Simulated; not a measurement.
# Gradients and hyperfine constants around a point defect in BAs with vanadium replacing B

Defect: vanadium replacing B, neutral cell, 54 atoms; a supercell of BAs (zinc blende type, F-43m) built from a structure deposited in the COD, with the ions relaxed around the defect (PBE).

```xyz
54
Lattice="0.0000 7.1655 7.1655 7.1655 0.0000 7.1655 7.1655 7.1655 0.0000" Properties=species:S:1:pos:R:3 pbc="T T T"
V     0.0017    0.0017    0.0017
B     2.4178    2.4178   -0.0032
B     4.7505    4.7505   -0.0032
B     2.4178   -0.0032    2.4178
B     4.7796    2.3884    2.3884
B     7.1712    4.7504    2.4176
B     4.7505   -0.0032    4.7505
B     7.1712    2.4176    4.7504
B     9.5534    4.7801    4.7801
B    -0.0032    2.4178    2.4178
B     2.3884    4.7796    2.3884
B     4.7504    7.1712    2.4176
B     2.3884    2.3884    4.7796
B     4.7796    4.7796    4.7796
B     7.1668    7.1668    4.7792
B     4.7504    2.4176    7.1712
B     7.1668    4.7792    7.1668
B     9.5543    7.1667    7.1667
B    -0.0032    4.7505    4.7505
B     2.4176    7.1712    4.7504
B     4.7801    9.5534    4.7801
B     2.4176    4.7504    7.1712
B     4.7792    7.1668    7.1668
B     7.1667    9.5543    7.1667
B     4.7801    4.7801    9.5534
B     7.1667    7.1667    9.5543
B     9.5534    9.5534    9.5534
As    1.3271    1.3271    1.3271
As    3.5841    3.5841    1.1885
As    5.8416    5.8416    1.3265
As    3.5841    1.1885    3.5841
As    5.9796    3.5840    3.5840
As    8.3592    5.9743    3.5857
As    5.8416    1.3265    5.8416
As    8.3592    3.5857    5.9743
As   10.7478    5.9743    5.9743
As    1.1885    3.5841    3.5841
As    3.5840    5.9796    3.5840
As    5.9743    8.3592    3.5857
As    3.5840    3.5840    5.9796
As    5.9730    5.9730    5.9730
As    8.3605    8.3605    5.9730
As    5.9743    3.5857    8.3592
As    8.3605    5.9730    8.3605
As   10.7478    8.3592    8.3592
As    1.3265    5.8416    5.8416
As    3.5857    8.3592    5.9743
As    5.9743   10.7478    5.9743
As    3.5857    5.9743    8.3592
As    5.9730    8.3605    8.3605
As    8.3592   10.7478    8.3592
As    5.9743    5.9743   10.7478
As    8.3592    8.3592   10.7478
As   10.7495   10.7495   10.7495
```

Sites (sets of like atoms) are named by element and the number of their first atom in this list.

The defect sits at fractional position (0.0001, 0.0001, 0.0001).

Method: Kohn–Sham DFT, r2SCAN, plane waves and PAW, scalar-relativistic, collinear spin, 500 eV cutoff, Γ-centred 2×2×2 k-points, Fermi–Dirac smearing 0.01 eV. Start moments as typed (μB): 2 on each V, none on the rest.

Conventions: |V_zz| ≥ |V_yy| ≥ |V_xx|, η = (V_xx − V_yy)/V_zz, C_Q = eQV_zz/h.

Moments used: Q(51V) = -52.00 mb; Q(75As) = 311.0 mb; Q(11B) = 40.59 mb.

A_iso = (2μ₀/3) g_e μB g_N μN ρ_s(0)/(2S h), the Fermi-contact part, from the all-electron spin density at the nucleus; none is given for heavy atoms that carry spin.

Q: List the sites by distance from the defect with their parameters.

A: The cell carries 2 unpaired electrons (S = 1).

| site | atoms alike | distance (Å) | to the next image (Å) | V_zz (10²¹ V/m²) | η | C_Q (MHz) | m (μB) | A_iso (MHz) |
| --- | --- | --- | --- | --- | --- | --- | --- | --- |
| V | 1 | 0.00 | 10.13 | <0.005 | – | ≈0 | 1.54 | 1.2 (51V) |
| As28 | 4 | 2.30 | 8.36 | -16.79 | 0.00 | -126 | -0.02 | -60.0 (75As) |
| B2 | 12 | 3.42 | 6.72 | -0.14 | 0.47 | -0.140 | 0.01 | 9.7 (11B) |
| As33 | 12 | 3.96 | 7.07 | 0.65 | 0.15 | 4.91 | 0.00 | -3.1 (75As) |
| B15 | 6 | 4.78 | 7.55 | 0.007 | 0.92 | 0.007 | 0.00 | 0.0 (11B) |
| As29 | 6 | 5.20 | 5.20 | 1.53 | 0.31 | 11.5 | 0.00 | -6.1 (75As) |
| B5 | 4 | 5.85 | 5.85 | -0.024 | 0.01 | -0.024 | 0.00 | 0.2 (11B) |
| B9 | 4 | 5.85 | 5.85 | 0.019 | 0.01 | 0.019 | 0.00 | -0.8 (11B) |
| As41 | 4 | 6.21 | 6.21 | -0.091 | 0.00 | -0.685 | 0.00 | -1.1 (75As) |
| As54 | 1 | 6.21 | 6.21 | <0.005 | – | ≈0 | 0.00 | -0.1 (75As) |

In the pure host every site is cubic and has no gradient, so all of these come from the defect and its images; values under about 0.05 can also be noise of the relaxation.

The impurity has 4 As at 2.30 Å.

The defect repeats with the cell of 54 atoms, so it feels its images. As29, B5, B9, As41 and As54 lie about as near to a second image as to the first, so V_zz and η there (zeros too) aren't those beside a lone defect. The program didn't check the stability of this electronic state in full, so a lower one may lie near. Semilocal functionals spread defect spins too far and underestimate core polarisation. Measured constants also hold orbital terms, which on transition-metal ions can be as large as the contact part and opposite in sign. On V A_iso is a small difference of large parts, and can be wrong severalfold and even in sign.

Timing: the run behind this (54 atoms in its input) took 96 s (wall time) on 4 threads of AMD EPYC 9R14 (Zen 4), with a peak memory of 7 GiB. The command was `dft run input.yaml --threads 4 --pin off --max-ram 10240MiB --backend cpu --events-out ev --progress --plain --runs-dir out`. The machine was shared with other jobs. The program was a development build.
